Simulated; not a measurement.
## A trial form of MgRe

These are results of DFT PBE, scalar-relativistic, plane waves, PAW, not measurements. Cutoff 420 eV, Gaussian smearing, Γ-centred meshes. Cell and atoms relax first on a coarse mesh, the cell is then made exact in the group found at 0.06 to 0.08 Å, and last on a converged mesh; the steps can't lower the symmetry of their start. No spin polarisation.

The guess for MgRe was made by a generator: species swapped into a database cell of DyHo (P-6m2, No. 187), with Re on the Dy sites and Mg on the Ho sites. Its size is a rough estimate.

```cif
data_structure
_symmetry_space_group_name_H-M 'P-6m2'
_symmetry_Int_Tables_number 187
_cell_length_a 3.1422
_cell_length_b 3.1422
_cell_length_c 5.0393
_cell_angle_alpha 90.000
_cell_angle_beta 90.000
_cell_angle_gamma 120.000
_cell_volume 43.09
loop_
_atom_site_label
_atom_site_type_symbol
_atom_site_symmetry_multiplicity
_atom_site_Wyckoff_symbol
_atom_site_fract_x
_atom_site_fract_y
_atom_site_fract_z
_atom_site_occupancy
Mg1 Mg 1 a 0.00000 0.00000 0.00000 1
Re1 Re 1 d 0.33333 0.66667 0.50000 1
```

Formation energies are uncorrected and refer to the elements' standard structures at the same level.

Q: Which structure results?

A: The symmetry stays P-6m2 (No. 187). The volume per atom shrinks by 25.5 %, from 21.5 to 16.1 Å³. The shortest distance goes from 3.10 Å (Mg–Re) to 2.80 Å (Mg–Mg and Re–Re). Conventional cell: a = 2.801 Å, c = 4.727 Å. Mg is surrounded by 6 Mg at 2.80 Å and 6 Re at 2.86 Å; Re has 6 Re at 2.80 Å and 6 Mg at 2.86 Å.

```xyz
2
Lattice="2.8012 0.0000 0.0000 -1.4006 2.4259 0.0000 0.0000 0.0000 4.7268" Properties=species:S:1:pos:R:3 pbc="T T T"
Mg    0.0000    1.6173    0.0000
Re    1.4006    0.8086    2.3634
```

Q: Give its energy and gap.

A: The energy over the elements is +0.37 eV/atom and the gap on the 18×18×10 mesh of the 2-atom cell is 0 eV (a metal).

It can't be a ground state, since the elements alone are lower.

The last run used Gaussian smearing of 0.10 eV. Spin–orbit coupling, which can matter for Re, is left out. A structure relaxed within its symmetry needn't be a true minimum. Another cell of the same search, in Fd-3m, lies 208 meV/atom lower, so this cell isn't the stable form at this level.

Wall-clock times, where recorded: PBE single point (2 atoms), 14 s; PBE cell relaxation (3 runs, 2 to 4 atoms), 38 s to 2 min each. They ran on one thread of Intel Xeon at 2.5 GHz (Skylake/Cascade Lake). Launch command: `dft run input.yaml --threads 1 --pin off --max-ram 2560MiB --backend cpu --events-out ev --progress --plain --runs-dir out`. This isn't a like-for-like benchmark. The hosts were shared with other jobs. The program was a development build.
